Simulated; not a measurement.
The calculation used DFT PBE, scalar-relativistic, plane waves, PAW, and for the lanthanide a 4f-in-core norm-conserving potential. All cells share a 690 eV cutoff and Γ-centred k meshes spaced about 0.3 Å⁻¹ or finer (0.25 for metals, 2π included). No spin polarisation.

All energies are static (0 K, no zero-point motion).

Two relaxed structures of Tm2GeF2:

1.

```
CELL_PARAMETERS angstrom
-2.06742 2.06742 5.71985
2.06742 -2.06742 5.71985
2.06742 2.06742 -5.71985
ATOMIC_POSITIONS crystal
Tm 0.25000 0.75000 0.50000
Tm 0.00000 0.00000 0.00000
Ge 0.75000 0.25000 0.50000
F 0.44621 0.94620 0.50000
F 0.05380 0.55380 0.50000
```

2.

```
CELL_PARAMETERS angstrom
-1.82161 1.82161 6.25885
1.82161 -1.82161 6.25885
1.82161 1.82161 -6.25885
ATOMIC_POSITIONS crystal
Tm 0.62892 0.62892 0.00000
Tm 0.37108 0.37108 0.00000
Ge 0.00000 0.00000 0.00000
F 0.75000 0.25000 0.50000
F 0.25000 0.75000 0.50000
```

Task: Which would you expect to be lower, and how large is the difference?

Result: They are level within the accuracy (1 meV/atom apart, with cell 1 the lower in these runs). Cell 1 has space group I-4m2 (No. 119), 19.6 Å³/atom and no gap on its mesh; cell 2 has space group I4/mmm (No. 139), 16.6 Å³/atom and no gap. The shortest distance is 2.16 Å (Tm–F) in cell 1 and 2.37 Å (Tm–F) in cell 2. In cell 1, around Tm on its first site lie 2 F at 2.24 Å and 4 Ge at 2.92 Å; Ge has 4 Tm at 2.92 Å; F is surrounded by 3 Tm at 2.16–2.24 Å; 1 more site not described. In cell 2, Tm is surrounded by 4 F at 2.37 Å and 4 Ge at 3.04 Å; Ge is surrounded by 8 Tm at 3.04 Å; F is surrounded by 4 Tm at 2.37 Å and 4 F at 2.58 Å. Both come from trial cells of a structure search, whose lowest cell (P-1, 19.1 Å³/atom) lies 24 meV/atom below the lower of the two.

For metals, differences of a few meV/atom aren't resolved. With atoms moved at random, cell 2 ended within 5 meV/atom of its own energy, in a cell of lower symmetry. Other cells relaxed within their symmetry can be saddle points. Some candidate types were left out of the draw beforehand, so a known form may be missing.

The lanthanide is trivalent by construction, without f bands, f moments or other valences.

Timing: 3 of the runs behind this (PBE cell relaxation; inputs of 5 to 10 atoms) needed 1.7 to 4.2 min of wall time each, on one thread of AMD EPYC 9R45 (Zen 5). Launch command: `dft run input.yaml --threads 1 --pin off --max-ram 2816MiB --backend cpu --events-out ev --progress --plain --runs-dir out`. The hosts were shared, so the times are rough. The program was a development build.
